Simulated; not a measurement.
input.yaml

```yaml
crystal:
  lattice:
    - [0.0, 1.9158105894, 1.9158105894]
    - [1.9158105894, 0.0, 1.9158105894]
    - [1.9158105894, 1.9158105894, 0.0]
  atoms:
    - { symbol: Ir, position: [0.0, 0.0, 0.0] }
hamiltonian:
  xc: pbesol
  pseudopotentials:
    kind: paw
    paw:
      Ir: "pseudopotentials/Ir.paw"
basis:
  ecutwfc: 420
  fft_grid_basis: typed
kpoints:
  mp_grid: { grid: [23, 23, 23], shift: [0, 0, 0] }
magnetization:
  spin_polarized: false
scf:
  occupations: { method: fermi_dirac, width: 0.1 }
```

Terminal output

```
Warning: the record states the generating functional pbe (its physics header spells it `PBE`), which answers neither for hamiltonian.xc's functional nor for the pbesol family's — results may be inconsistent (PPs are generated against a specific XC)
Engine: dft, x86_64-unknown-linux-gnu
Pseudopotentials: kind: paw
Pseudopotential: Ir, paw, valence charge 17, recommended cutoff 420 eV (normal) 
Functional definition: PBEsol
  exchange = pbesol_x
  correlation = pbesol_c
Crystal: 1 atoms, lattice volume = 14.063 Å³
Basis set: ecut = 420 eV, 283 PW (Γ)
Bands: 13, of which v1, the nominal top of the filled ones, is band 9 counted from 1 (8 counted from 0)
Symmetry: 48 space group operations
Space group: Fm-3m (ITA 225), of the structure as read, at distance tolerance 2.4e-5 Å
k-points: 364 of 12167
Non-local potential: Ir, projectors of the file, l = 0: 3, l = 1: 2, l = 2: 2, l = 3: 1
PAW form: soft (Blöchl's): semilocal exchange-correlation on the pseudo side does not see the compensation charge
PAW frozen core: Ir, regenerated for the run's functional, and the local potential with it (the file was generated under x = pbe(κ = 0.804, μ = 0.2195149727645171), c = pbe(β = 0.06672455060314922))
PAW one-centre angular grid: Ir, 590 points (default); XC on 64 Gauss nodes
Initial density: superposition of atomic densities (neutral atoms: chi_scale 0, normalization atom), corrected by the library's trained network
Initial wavefunctions: pseudopotential atomic-orbital guess
Functional: x = pbesol(κ = 0.804, μ = 0.12345679012345678), c = pbesol(β = 0.046)
SCF iter   1: F=—  HF=-11799.051084 eV  |F-HF|=—  |Δ(HF+E_count)|=         —  Δρ=5.67e-3  dr2=1.92e-3  ethr=1.77e-3  ⟨swp⟩=5.0  Hψ=23858  notcnv=0
SCF iter   2: F=—  HF=-11799.050681 eV  |F-HF|=—  |Δ(HF+E_count)|=   4.03e-4  Δρ=2.36e-3  dr2=1.20e-4  ethr=1.13e-5  ⟨swp⟩=2.4  Hψ=9749  notcnv=0
SCF iter   3: F=—  HF=-11799.050799 eV  |F-HF|=—  |Δ(HF+E_count)|=   1.17e-4  Δρ=1.05e-3  dr2=2.30e-5  ethr=7.04e-7  ⟨swp⟩=1.1  Hψ=4895  notcnv=0
SCF iter   4: F=—  HF=-11799.050829 eV  |F-HF|=—  |Δ(HF+E_count)|=   3.03e-5  Δρ=4.38e-5  dr2=9.09e-8  ethr=1.35e-7  ⟨swp⟩=2.1  Hψ=6380  notcnv=0
iter 5 did not close the SCF: its close was put off for the readings that it lacked (scf_convergence_deferred on its scf_iter line)
SCF iter   5: F=-11799.050829 eV  HF=-11799.050829 eV  |F-HF|=3.85e-9  |Δ(HF+E_count)|=   2.07e-8  Δρ=6.66e-6  dr2=5.35e-9  ethr=5.34e-10  ⟨swp⟩=2.5  Hψ=7148  notcnv=0
SCF iter   6: F=-11799.050829 eV  HF=-11799.050829 eV  |F-HF|=7.64e-11  |Δ(HF+E_count)|=   1.83e-9  Δρ=1.03e-6  dr2=1.18e-10  ethr=3.15e-11  ⟨swp⟩=1.0  Hψ=12511  notcnv=0
SCF 1 converged in 6 iterations: F = -11799.050829 eV  dr2 = 1.18e-10
SCF converged after 6 iterations
Free energy (F): -11799.050829 eV
Harris-Foulkes:  -11799.050829 eV  (|F-HF|=7.64e-11)
Internal energy: -11799.023131 eV  (E = F + TS)
E sigma→0 (E₀):  -11799.036980 eV
Entropy (-TS):   -0.027698 eV (-27.698 meV/atom)
Fermi energy:    25.823087 eV
--- Per-component energies (eV) ---
  E_band       = -82.654280
  E_kinetic    = 623.446247
  E_local      = -1059.232230  (includes V_loc(G=0)·N_el)
  E_nonlocal   = 75.805794
  E_hartree    = 405.866201
  E_xc         = -266.661886
  E_vxc        = -299.911261  (∫ρ·V_xc dr)
  E_paw        = -9088.718929  (= ΣΔE_a)
  E_vpaw       = -234.495677  (= ΣTr[D̂ρ^β])
  E_aug_tail   = 0.000051  (compensation charges beyond the density's cutoff)
  E_ewald      = -2489.793663
  E_core_change = 0.265285  (= ΣΔE_core)
  E_smearing   = -0.027698  (= −TS)
  E_closure    = 0.000000  (closes the sum)
  Σ components = -11799.050829   (vs F -11799.050829, Δ=0.00e0)
```

A run of the calculation behind this took 0.79 s on 4 threads (processor not recorded). The program was a development build.
